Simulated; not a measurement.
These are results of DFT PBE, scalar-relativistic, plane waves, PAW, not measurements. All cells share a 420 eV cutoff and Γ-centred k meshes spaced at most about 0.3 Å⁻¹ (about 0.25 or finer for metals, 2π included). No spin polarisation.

These are static total energies at zero pressure.

Question: Which of these relaxed structures of BPdRu₃ is the lowest in energy?
1.

```
CELL_PARAMETERS angstrom
4.05405 0.00000 0.00000
0.00000 4.05405 0.00000
0.00000 0.00000 4.05405
ATOMIC_POSITIONS crystal
B 0.00000 0.00000 0.00000
Ru 0.50000 0.00000 0.00000
Ru 0.00000 0.50000 0.00000
Ru 0.00000 0.00000 0.50000
Pd 0.50000 0.50000 0.50000
```

2.

```
CELL_PARAMETERS angstrom
4.82390 0.00000 0.00000
-2.41195 4.17762 0.00000
0.00000 0.00000 4.01712
ATOMIC_POSITIONS crystal
B 0.00000 0.00000 0.00000
Ru 0.50000 0.00000 0.00000
Ru 0.00000 0.50000 0.00000
Ru 0.50000 0.50000 0.00000
Pd 0.00000 0.00000 0.50000
```

Answer: 1. The other, cell 2, lies 0.66 eV/atom higher. Forms: cell 1 antiperovskite type, Pm-3m; cell 2 P6/mmm. Counting Pd or Ru atoms around B (for each partner element, those within 1.25 times its shortest distance or 1.15 times the sum of covalent radii, where it is the nearest in units of that sum or under 1.3; a plus sign parts groups by distance over the sum of covalent radii): cell 1 has B 6; cell 2 has B 2+6. Both come from invented guesses. Even the lowest of the cells shown lies +0.26 eV/atom against the elements.

Cells relaxed within their symmetry can be saddle points. Some types were kept out of the candidates beforehand, so the set may lack a known form.
